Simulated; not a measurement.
input.yaml

```yaml
crystal:
  lattice:
    - [2.9687554263, 0.0, 0.0]
    - [-1.4843777132, 2.5710176168, 0.0]
    - [0.0, 0.0, 9.7951290277]
  atoms:
    - { symbol: Ag, position: [0.3333333333, 0.6666666667, 0.25] }
    - { symbol: Ag, position: [0.6666666667, 0.3333333333, 0.75] }
    - { symbol: Ag, position: [0.0, 0.0, 0.0] }
    - { symbol: Ag, position: [1.0, 1.0, 0.5] }
hamiltonian:
  xc: rpbe
  pseudopotentials:
    kind: paw
    paw:
      Ag: "pseudopotentials/Ag.paw"
basis:
  ecutwfc: 420
  fft_grid_basis: typed
kpoints:
  mp_grid: { grid: [16, 16, 5], shift: [0, 0, 0] }
magnetization:
  spin_polarized: false
scf:
  occupations: { method: fermi_dirac, width: 0.1 }
```

Output

```
Engine: dft, aarch64-unknown-linux-gnu
Pseudopotentials: kind: paw
Pseudopotential: Ag, paw, valence charge 19, recommended cutoff 420 eV (normal) 
Functional definition: RPBE
  parameter kappa = 0.804
  parameter beta = 0.06672455060314922
  exchange = rpbe_x(kappa = kappa, mu = beta*pi^2/3)
  correlation = pbe_c(beta = beta)
Crystal: 4 atoms, lattice volume = 74.764 Å³
Basis set: ecut = 420 eV, 1389 PW (Γ)
Bands: 43, of which v1, the nominal top of the filled ones, is band 38 counted from 1 (37 counted from 0)
Symmetry: 24 space group operations
Space group: P63/mmc (ITA 194), of the structure as read, at distance tolerance 4.2e-5 Å
k-points: 90 of 1280
Non-local potential: Ag, projectors of the file, l = 0: 3, l = 1: 2, l = 2: 2, l = 3: 1
PAW form: soft (Blöchl's): semilocal exchange-correlation on the pseudo side does not see the compensation charge
PAW frozen core: Ag, regenerated for the run's functional, and the local potential with it (the file was generated under x = pbe(κ = 0.804, μ = 0.2195149727645171), c = pbe(β = 0.06672455060314922))
PAW one-centre angular grid: Ag, 590 points (default); XC on 64 Gauss nodes
Initial density: superposition of atomic densities (neutral atoms: chi_scale 0, normalization atom), corrected by the library's trained network
Initial wavefunctions: pseudopotential atomic-orbital guess
Functional: x = rpbe, c = pbe(β = 0.06672455060314922)
SCF iter   1: F=—  HF=-30394.186672 eV  |F-HF|=—  |Δ(HF+E_count)|=         —  Δρ=5.24e-3  dr2=1.90e-2  ethr=1.77e-3  ⟨swp⟩=5.0  Hψ=11609  notcnv=0
SCF iter   2: F=—  HF=-30394.183527 eV  |F-HF|=—  |Δ(HF+E_count)|=   3.15e-3  Δρ=1.68e-3  dr2=1.60e-3  ethr=2.50e-5  ⟨swp⟩=2.2  Hψ=6595  notcnv=0
SCF iter   3: F=—  HF=-30394.183393 eV  |F-HF|=—  |Δ(HF+E_count)|=   1.33e-4  Δρ=6.93e-4  dr2=1.72e-4  ethr=2.11e-6  ⟨swp⟩=2.2  Hψ=5372  notcnv=0
SCF iter   4: F=—  HF=-30394.183441 eV  |F-HF|=—  |Δ(HF+E_count)|=   4.78e-5  Δρ=8.14e-5  dr2=3.12e-6  ethr=2.26e-7  ⟨swp⟩=2.2  Hψ=6362  notcnv=0
SCF iter   5: F=—  HF=-30394.183423 eV  |F-HF|=—  |Δ(HF+E_count)|=   1.84e-5  Δρ=1.98e-5  dr2=4.70e-7  ethr=4.11e-9  ⟨swp⟩=2.1  Hψ=7067  notcnv=0
SCF iter   6: F=-30394.183423 eV  HF=-30394.183423 eV  |F-HF|=3.47e-8  |Δ(HF+E_count)|=   2.52e-8  Δρ=9.06e-6  dr2=5.61e-8  ethr=1.32e-10  ⟨swp⟩=2.9  Hψ=8650  notcnv=0
SCF 1 converged in 6 iterations: F = -30394.183423 eV  dr2 = 5.61e-8
SCF converged after 6 iterations
Free energy (F): -30394.183423 eV
Harris-Foulkes:  -30394.183423 eV  (|F-HF|=3.47e-8)
Internal energy: -30394.145332 eV  (E = F + TS)
E sigma→0 (E₀):  -30394.164377 eV
Entropy (-TS):   -0.038091 eV (-9.523 meV/atom)
Fermi energy:    15.527517 eV
--- Per-component energies (eV) ---
  E_band       = -1058.687976
  E_kinetic    = 2106.600041
  E_local      = -9347.398696  (includes V_loc(G=0)·N_el)
  E_nonlocal   = 317.247347
  E_hartree    = 4223.853737
  E_xc         = -738.727711
  E_vxc        = -936.708439  (∫ρ·V_xc dr)
  E_paw        = -15640.706430  (= ΣΔE_a)
  E_vpaw       = -1646.137176  (= ΣTr[D̂ρ^β])
  E_aug_tail   = 0.001302  (compensation charges beyond the density's cutoff)
  E_ewald      = -11314.572383
  E_core_change = -0.442538  (= ΣΔE_core)
  E_smearing   = -0.038091  (= −TS)
  E_closure    = 0.000000  (closes the sum)
  Σ components = -30394.183423   (vs F -30394.183423, Δ=0.00e0)
```

Launched by

```sh
dft run input.yaml --threads 2 --pin off --max-ram 5120MiB --backend cpu --events-out ev --progress --plain --runs-dir out
```

On 2 threads of Arm Neoverse V2 (shared host) this took about 4 s of wall time and 7.7 s of CPU time.
